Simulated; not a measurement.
The elements of this relaxed trial crystal are hidden behind letters.

```
lattice vectors (Å)
  -1.5905    3.8830    4.7609
   1.5905   -3.8830    4.7609
   1.5905    3.8830   -4.7609
fractional positions
X 0.5000 0.5000 0.0000
Z 0.1760 0.8379 0.3381
Z 0.8306 0.5000 0.3306
Z 0.5002 0.1621 0.3381
Z 0.4998 0.8379 0.6619
Z 0.1694 0.5000 0.6694
Z 0.8240 0.1621 0.6619
Q 0.8334 0.8334 0.0000
Q 0.1666 0.1666 0.0000
```

Computed with DFT PBE, scalar-relativistic, plane waves, PAW. The final run on the 9-atom cell used 420 eV, a Γ-centred 12×12×12 mesh, 0.10 eV smearing and no spin polarisation.

```
Space group                                 : Immm (No. 71)
Conventional cell                           : a = 3.181 Å, b = 7.766 Å, c = 9.522 Å
Volume per atom                             : 13.07 Å³
Density                                     : 5.82 g/cm³
Energy over the elements                    : −0.44 eV/atom
Gap on the 12×12×12 mesh of the 9-atom cell : 0 eV (a metal)
```

Energies are uncorrected and count from the elements' standard states at the same level.

Question: X is a d-block element of period 4, Z is a p-block element of period 3 and Q is a d-block element of period 5. Which elements are they?

Answer: X = Cr, Z = Si, Q = Mo, so the formula is CrSi6Mo2. Density times volume gives a mean mass of 5.82 × 13.07/1.6605 = 45.8 u per atom, and this set has 45.8 u. Cr has 10 Si at 2.55–2.57 Å, 2 Mo at 3.17 Å and 2 Cr at 3.18 Å; Si on a site of symmetry m is surrounded by 5 Si at 2.51–2.68 Å, 2 Cr at 2.55 Å, 3 Mo at 2.60–2.63 Å and 4 Si at 3.09–3.22 Å; Mo is surrounded by 10 Si at 2.60–2.63 Å, 3 Mo at 3.17–3.18 Å and 1 Cr at 3.17 Å; 1 more site not described. Other sets within the hints have nearly the same mass, so mass alone doesn't settle it; this one was computed.

Trial moments died out on the coarse mesh, so the last step has no spin; another magnetic start might hold. A later test with randomly moved atoms came back to the same energy, though modes that don't fit the test's cell weren't probed.

Wall times with 9 atoms in the input, where recorded: PBE single point, 43 s; PBE cell relaxation (2 runs), 2.9 to 3.1 min each. They ran on 4 threads of Arm Neoverse N1. Launch command: `dft run input.yaml --threads 4 --pin off --max-ram 8192MiB --backend cpu --events-out ev --progress --plain --runs-dir out`. Each time covers all that its run computed. The hosts were shared with other jobs. The program was a development build.
